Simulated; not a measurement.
**SnS: a single-point run**

Wanted: a converged single-point run for SnS, and a check of what comes out. The structure is shown as the input types it. The cell is built on a prototype (zincblende) and needn't be the phase found in nature.

Program: an electronic-structure code. Level of theory: density functional or hybrid calculation with the settings of its input, plane waves (as first typed). These are calculated values, not measurements.

3 further runs of the same task are left out: 1 for a known fault of the program, 2 that didn't finish.

## (1) The structure to begin with

The structure is cubic, space group F-43m (No. 216). Conventional cell: a = 6.480 Å, b = 6.480 Å, c = 6.480 Å, α = 90.00°, β = 90.00°, γ = 90.00°. Sn (site symmetry -43m) has 4 S at 2.81 Å as nearest neighbours. S (site symmetry -43m) has 4 Sn at 2.81 Å as nearest neighbours.

As a file:

```cif
data_structure
_symmetry_space_group_name_H-M 'P 1'
_symmetry_Int_Tables_number 1
_cell_length_a 4.5822
_cell_length_b 4.5822
_cell_length_c 4.5822
_cell_angle_alpha 60.000
_cell_angle_beta 60.000
_cell_angle_gamma 60.000
_cell_volume 68.03
loop_
_atom_site_label
_atom_site_type_symbol
_atom_site_fract_x
_atom_site_fract_y
_atom_site_fract_z
_atom_site_occupancy
Sn1 Sn 0.00000 0.00000 0.00000 1
S1 S 0.25000 0.25000 0.25000 1
```

## (2) The run

input.yaml reads:

```yaml
crystal:
  lattice:
    - [0.0, 3.240125572, 3.240125572]
    - [3.240125572, 0.0, 3.240125572]
    - [3.240125572, 3.240125572, 0.0]
  atoms:
    - { symbol: Sn, position: [0.0, 0.0, 0.0] }
    - { symbol: S, position: [0.25, 0.25, 0.25] }
kpoints:
  mp_grid: { grid: [6, 6, 6] }
hamiltonian:
  xc: scan
scf:
  occupations: { method: fixed }
  n_extra_bands: 4
output:
  forces: true
  stress: true
  eigenvalues: true
```

Run with:

```bash
$ dft run input.yaml --threads 4 --pin off --max-ram 3686MiB --backend cpu --events-out ev --progress --plain --runs-dir out
```

What happens when this is run?

The program refused the input before any cycle. It says: «line 12 column 7: hamiltonian.xc: unknown variant `scan`, expected one of `lda`, `lda-pw`, `pw92`, `pbe`, `pbesol`, `rpbe`, `revpbe`, `blyp`, ...»

In the input, hamiltonian.xc is scan. No functional of that name is defined in this program.

The cure: set hamiltonian.xc to r2scan. Any name on the list would pass the check; a listed functional of a like name need not be the same functional.
